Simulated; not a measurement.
Put BF₃ in I4/mmm (No. 139): B on 8f; F on 8h and 16n. The cell of BF₃ is invented: perovskite family, tilts a0b+b+ (A site vacant; B site B; X site F).

Computed with DFT PBE, scalar-relativistic, plane waves, PAW. Cutoff 420 eV, Γ-centred mesh, Gaussian smearing, no spin polarisation.

Energies over the elements count from the elements' standard structures at the same level (F₂ as a molecule), with no fitted energy shifts.

Problem. Which cell and coordinates does it relax to?

Solution.

Space group I4/mmm (No. 139). a = 6.397 Å, b = 6.397 Å, c = 6.319 Å, α = 90.00°, β = 90.00°, γ = 90.00°
| atom | site | symmetry | x | y | z |
| --- | --- | --- | --- | --- | --- |
| B | 8f | ..2/m | 0.2500 | 0.2500 | 0.7500 |
| F | 8h | m.2m | 0.2969 | 0.2969 | 0.0000 |
| F | 16n | .m. | 0.7456 | 0.0000 | 0.2012 |

B has 6 F at 1.63–1.64 Å; F on a site of symmetry m2m is surrounded by 2 B at 1.64 Å; F on a site of symmetry m has 2 B at 1.63 Å. Another local minimum with the same sites may exist.

Problem. Where does its energy lie, and is it a metal?

Solution. The formation energy is −1.896 eV/atom and the gap on the 6×6×6 mesh of the 16-atom cell is 5.90 eV. Whether it is stable depends on the other phases of the system, which aren't compared here.

The last run used Gaussian smearing of 0.02 eV. Kohn–Sham gaps at this level usually fall short of measured ones. Symmetry constrained the relaxation, so the result can be a saddle point.

Wall time of the runs with 16 atoms in the input, where recorded: PBE single point, 13 s; PBE cell relaxation (2 runs), 52 to 96 s each. They ran on one thread of Intel Xeon at 2.5 GHz (Skylake/Cascade Lake). Launch command: `dft run input.yaml --threads 1 --pin off --max-ram 2560MiB --backend cpu --events-out ev --progress --plain --runs-dir out`. This isn't a like-for-like benchmark. The hosts were shared, so the times are rough. The program was a development build.
